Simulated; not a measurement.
6 guesses for Sn5H and where they end

The calculation used an electronic-structure code, DFT PBE, scalar-relativistic, plane waves, PAW. All cells share a 420 eV cutoff and Γ-centred k meshes spaced about 0.3 Å⁻¹ or finer (0.25 for metals, 2π included). No spin polarisation in the final relaxations.

Each guess was relaxed in cell and atoms at zero pressure, within the symmetry of its start. Temperature and zero-point effects are left out. Coordination counts Sn atoms around H (those within 1.25 times the shortest such distance or 1.15 times the sum of covalent radii, 1.27 where that leaves under three; the shortest distance is added where it exceeds 1.18 times the sum of covalent radii).

| guess | made from | start group | V start (Å³/atom) | end group | V end (Å³/atom) | coordination at the end | gap on mesh (eV) | E over the lowest end (meV/atom) |
| --- | --- | --- | --- | --- | --- | --- | --- | --- |
| 1 | random cell | R-3m | 29.5 | R-3m | 24.1 | H 2 | 0 | 119 |
| 2 | a cell proposed by chemical analogy | I4/mmm | 23.5 | ? | ? | ? | ? | ? |
| 3 | a cell proposed by chemical analogy | P-6m2 | 23.5 | P-6m2 | 24.4 | H 6 from 2.5 Å | 0 | 151 |
| 4 | a cell proposed by chemical analogy | P-3m1 | 31.7 | P-3m1 | 33.4 | H 1 | 0.09 | 0 |
| 5 | a cell proposed by chemical analogy | R3m | 23.5 | R3m | 24.9 | H 1 | 0 | 115 |
| 6 | a cell proposed by chemical analogy | R-3m | 23.5 | R-3m | 23.8 | H 6 from 2.5 Å | 0 | 152 |

Guess 2 as it starts:

```cif
data_structure
_symmetry_space_group_name_H-M 'P 1'
_symmetry_Int_Tables_number 1
_cell_length_a 12.4346
_cell_length_b 12.4346
_cell_length_c 12.4346
_cell_angle_alpha 164.284
_cell_angle_beta 164.284
_cell_angle_gamma 22.296
_cell_volume 141.03
loop_
_atom_site_label
_atom_site_type_symbol
_atom_site_fract_x
_atom_site_fract_y
_atom_site_fract_z
_atom_site_occupancy
Sn1 Sn 0.00000 0.00000 0.00000 1
Sn2 Sn 0.40000 0.40000 0.00000 1
Sn3 Sn 0.60000 0.60000 0.00000 1
Sn4 Sn 0.20000 0.20000 0.00000 1
Sn5 Sn 0.80000 0.80000 0.00000 1
H1 H 0.50000 0.50000 0.00000 1
```

Task: Fill in the missing row: what does this guess relax into, and where does it rank?

Result: It ends in space group I4/mmm (No. 139), with a = 3.389 Å, c = 24.989 Å, 23.9 Å³/atom and no gap. It lies 144 meV/atom over the lowest end, above guess 1 and within the noise of guess 3. Counting Sn atoms around H, this end has H 6 and the lowest (guess 4) has H 1.

```cif
data_structure
_symmetry_space_group_name_H-M 'I4/mmm'
_symmetry_Int_Tables_number 139
_cell_length_a 3.3894
_cell_length_b 3.3894
_cell_length_c 24.9892
_cell_angle_alpha 90.000
_cell_angle_beta 90.000
_cell_angle_gamma 90.000
_cell_volume 287.08
loop_
_atom_site_label
_atom_site_type_symbol
_atom_site_symmetry_multiplicity
_atom_site_Wyckoff_symbol
_atom_site_fract_x
_atom_site_fract_y
_atom_site_fract_z
_atom_site_occupancy
Sn1 Sn 2 a 0.00000 0.00000 0.00000 1
Sn2 Sn 4 e 0.00000 0.00000 0.39681 1
Sn3 Sn 4 e 0.00000 0.00000 0.20178 1
H1 H 2 b 0.50000 0.50000 0.00000 1
```

Formation energies are uncorrected and refer to the elements' standard structures at the same level (H₂ as a molecule). The references include grey tin.

Task: Is the lowest end bound against the elements?

Result: No: its formation energy is +0.075 eV/atom. It can't be a ground state, since the elements alone are lower.

For metals, differences of a few meV/atom aren't resolved. No dispersion correction is applied, so the spacing and binding between layers, chains or molecules are poorly described (P-3m1), and this can change margins and order among such cells. Kohn–Sham gaps at this level usually fall short of measured ones. A magnetic state wasn't ruled out in cells without spin, among them R3m, R-3m at 24.1 Å³/atom, I4/mmm, P-6m2, R-3m at 23.8 Å³/atom. With hydrogen, zero-point motion can shift formation energies by some tens of meV/atom. Cells relaxed within their symmetry can be saddle points. A lower structure may well exist outside this small set. Some structure types and database cells were kept out of the candidates from the start, so a known form may be missing.

Cost: 11 of the runs behind this (PBE cell relaxation; inputs of 6 to 12 atoms) needed 22 s to 9.7 min of wall time each (median 76 s), on one thread of Arm Neoverse V2. Launch command: `dft run input.yaml --threads 1 --pin off --max-ram 2560MiB --backend cpu --events-out ev --progress --plain --runs-dir out`. The hosts were shared, so the times are rough. The program was a development build.
